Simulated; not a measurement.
A relaxed cell of Be2ZnSe3 is given with its symmetry left out. The cell was found from a structure generator's guess, not taken from experiment.

These are results of DFT PBE, scalar-relativistic, plane waves, PAW, not measurements. Cutoff 420 eV, Γ-centred mesh, Gaussian smearing, no spin polarisation.

```
Be Zn Se
1.0
     3.77910    0.00000    0.00000
    -1.88955    3.27280    0.00000
     0.00000    0.00000   18.79159
Be Zn Se
4 2 6
Direct
  0.33333 0.66667 0.99597
  0.33333 0.66667 0.33791
  0.66667 0.33333 0.49597
  0.66667 0.33333 0.83791
  0.33333 0.66667 0.66884
  0.66667 0.33333 0.16884
  0.33333 0.66667 0.11490
  0.33333 0.66667 0.45769
  0.33333 0.66667 0.79968
  0.66667 0.33333 0.29968
  0.66667 0.33333 0.61490
  0.66667 0.33333 0.95769
```

Formation energies are uncorrected and refer to the elements' standard structures at the same level.

(1) What space group does it have?

(2) What is its formation energy per atom?

(3) Is it a metal?

Answers

(1) P6_3mc (No. 186), with Be and Zn ordered on wurtzite sites. Conventional cell: a = 3.779 Å, c = 18.792 Å. Be on its first site is surrounded by 4 Se at 2.23–2.30 Å; Be on its second site is surrounded by 4 Se at 2.25–2.30 Å; Zn is surrounded by 4 Se at 2.41–2.46 Å; Se on its first site has 1 Be at 2.23 Å and 3 Zn at 2.41 Å; 2 more sites not described.

(2) −0.720 eV/atom.

(3) No, the gap on the 12×12×2 mesh is 2.40 eV.

The last run used a 12×12×2 mesh (in the run's order of axes) for its 12-atom cell and Gaussian smearing of 0.02 eV. Kohn–Sham gaps at this level usually fall short of measured ones. The reference form of Se is held partly by dispersion forces, which this level lacks. Symmetry constrained the relaxation, so the result can be a saddle point. Another cell of Be2ZnSe3 relaxed alike, in I-4m2, lies 21 meV/atom lower, so this cell isn't the stable form at this level.

Wall time of the runs, where recorded: PBE single point (12 atoms), 5.6 s; PBE cell relaxation (3 runs, 6 to 12 atoms), 31 s to 2.3 min each. They ran on one thread of Intel Xeon 6975P-C (Granite Rapids). Launch command: `dft run input.yaml --threads 1 --pin off --max-ram 2560MiB --backend cpu --events-out ev --progress --plain --runs-dir out`. The times give a sense of scale, and aren't a controlled comparison. The hosts were shared, so the times are rough. The program was a development build.
